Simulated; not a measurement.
## Band structure of LaAs

```
La As
1.0
     0.00000    3.40305    3.40305
     3.40305    0.00000    3.40305
     3.40305    3.40305    0.00000
La As
1 1
Cartesian
  0.0000 0.0000 0.0000
  1.7015 1.7015 1.7015
```

Atoms are numbered in the order listed.

Conventional cell: a = 6.806 Å, b = 6.806 Å, c = 6.806 Å, α = 90.00°, β = 90.00°, γ = 90.00°. La (atom 1) has 4 As at 2.95 Å as nearest neighbours. As (atom 2) has 4 La at 2.95 Å as nearest neighbours.

The cell was built from the zincblende type and relaxed in the same program, and has space group F-43m; it needn't be a known or the stable phase.

No spin–orbit coupling, which matters for the heavy atoms here.

Computed with an electronic-structure code, DFT, PBE, all-electron LAPW, scalar-relativistic.

Sampling and basis: a Γ-centred 10×10×10 k mesh, Fermi–Dirac smearing of 0.03 eV, basis error target 0.5 meV/atom, no spin polarisation.

Points in fractions of the reciprocal vectors of this cell: Γ (0, 0, 0), X (-0.5, -0.5, 0), U (-0.375, -0.375, 0.25), K (-0.375, 0, 0.375), L (0, 0, 0.5), W (-0.5, -0.25, 0.25). The path joins them by straight lines in the order Γ–X–U–K–Γ–L–W–X; legs that retrace an earlier one aren't tabulated. Energies are in eV from the top of the valence band.

Q: Metal or insulator at this level of theory?

A: An insulator or semiconductor: gap 1.45 eV, direct at W (-0.5, -0.25, 0.25).

Q: Tabulate bands 23 to 29, counted from the lowest band of the run, along the path.

A: 
```tsv
k (1/Å)	point	band 23	band 24	band 25	band 26	band 27	band 28	band 29
0.00	Γ	-9.01	-1.15	-1.15	-1.15	1.54	2.56	2.56
0.13		-8.97	-1.24	-1.11	-1.11	1.68	2.51	2.57
0.26		-8.88	-1.43	-0.99	-0.99	1.96	2.30	2.58
0.40		-8.74	-1.62	-0.80	-0.80	1.93	2.28	2.57
0.53		-8.60	-1.75	-0.56	-0.56	1.66	2.40	2.54
0.66		-8.47	-1.82	-0.31	-0.31	1.51	2.44	2.52
0.79		-8.39	-1.85	-0.10	-0.10	1.50	2.42	2.51
0.92	X	-8.36	-1.85	-0.02	-0.02	1.52	2.40	2.51
0.97		-8.36	-1.85	-0.03	-0.03	1.52	2.40	2.51
1.02		-8.36	-1.82	-0.05	-0.04	1.51	2.40	2.50
1.06		-8.36	-1.77	-0.09	-0.07	1.50	2.41	2.50
1.11		-8.36	-1.72	-0.15	-0.11	1.48	2.41	2.49
1.16		-8.36	-1.64	-0.22	-0.15	1.47	2.43	2.48
1.20		-8.37	-1.56	-0.30	-0.21	1.46	2.45	2.47
1.25	U	-8.37	-1.47	-0.40	-0.26	1.48	2.46	2.46
1.33		-8.38	-1.40	-0.54	-0.23	1.50	2.44	2.48
1.41		-8.38	-1.29	-0.74	-0.17	1.53	2.42	2.49
1.49		-8.38	-1.14	-0.94	-0.14	1.55	2.40	2.50
1.57		-8.38	-1.14	-0.94	-0.14	1.55	2.40	2.50
1.65		-8.38	-1.29	-0.74	-0.17	1.53	2.42	2.49
1.73		-8.38	-1.40	-0.54	-0.23	1.50	2.44	2.48
1.81	K	-8.37	-1.47	-0.40	-0.26	1.48	2.46	2.46
1.95		-8.41	-1.19	-0.74	-0.45	1.68	2.40	2.49
2.09		-8.48	-1.11	-0.95	-0.63	2.06	2.33	2.49
2.23		-8.59	-1.33	-0.86	-0.79	2.24	2.28	2.47
2.37		-8.73	-1.42	-0.94	-0.89	2.21	2.32	2.44
2.51		-8.87	-1.36	-1.05	-1.00	2.00	2.42	2.49
2.65		-8.97	-1.23	-1.13	-1.11	1.70	2.53	2.54
2.79	Γ	-9.01	-1.15	-1.15	-1.15	1.54	2.56	2.56
2.91		-8.98	-1.20	-1.13	-1.13	1.65	2.55	2.55
3.02		-8.91	-1.30	-1.07	-1.07	1.88	2.51	2.51
3.14		-8.81	-1.37	-0.99	-0.99	2.10	2.46	2.46
3.25		-8.70	-1.38	-0.91	-0.91	2.22	2.43	2.43
3.37		-8.61	-1.31	-0.84	-0.84	2.26	2.43	2.43
3.48		-8.55	-1.21	-0.80	-0.80	2.27	2.45	2.45
3.59	L	-8.53	-1.17	-0.78	-0.78	2.27	2.44	2.45
3.69		-8.52	-1.16	-0.80	-0.76	2.24	2.43	2.45
3.78		-8.49	-1.13	-0.85	-0.68	2.15	2.42	2.46
3.87		-8.46	-1.10	-0.92	-0.54	1.99	2.41	2.48
3.97		-8.42	-1.07	-0.99	-0.36	1.78	2.40	2.49
4.06		-8.39	-1.08	-1.01	-0.18	1.59	2.40	2.50
4.15		-8.37	-1.11	-0.99	-0.05	1.48	2.40	2.49
4.25	W	-8.36	-1.12	-0.97	0.00	1.45	2.40	2.49
4.31		-8.36	-1.25	-0.83	0.00	1.45	2.40	2.49
4.38		-8.36	-1.42	-0.63	0.00	1.46	2.40	2.49
4.44		-8.36	-1.57	-0.44	-0.01	1.47	2.40	2.49
4.51		-8.36	-1.69	-0.27	-0.01	1.49	2.40	2.49
4.58		-8.36	-1.78	-0.13	-0.02	1.51	2.40	2.50
4.64		-8.36	-1.84	-0.05	-0.02	1.52	2.40	2.50
4.71	X	-8.36	-1.85	-0.02	-0.02	1.52	2.40	2.51
```

The run behind this (2 atoms in its input) took 45 s of wall time on one thread of Arm Neoverse V2, with a peak memory of 0.35 GiB. The command was `dft run input.yaml --threads 1 --pin off --max-ram 2048MiB --backend cpu --events-out ev --progress --plain --runs-dir out`. The host was shared with other jobs. The program was a development build.
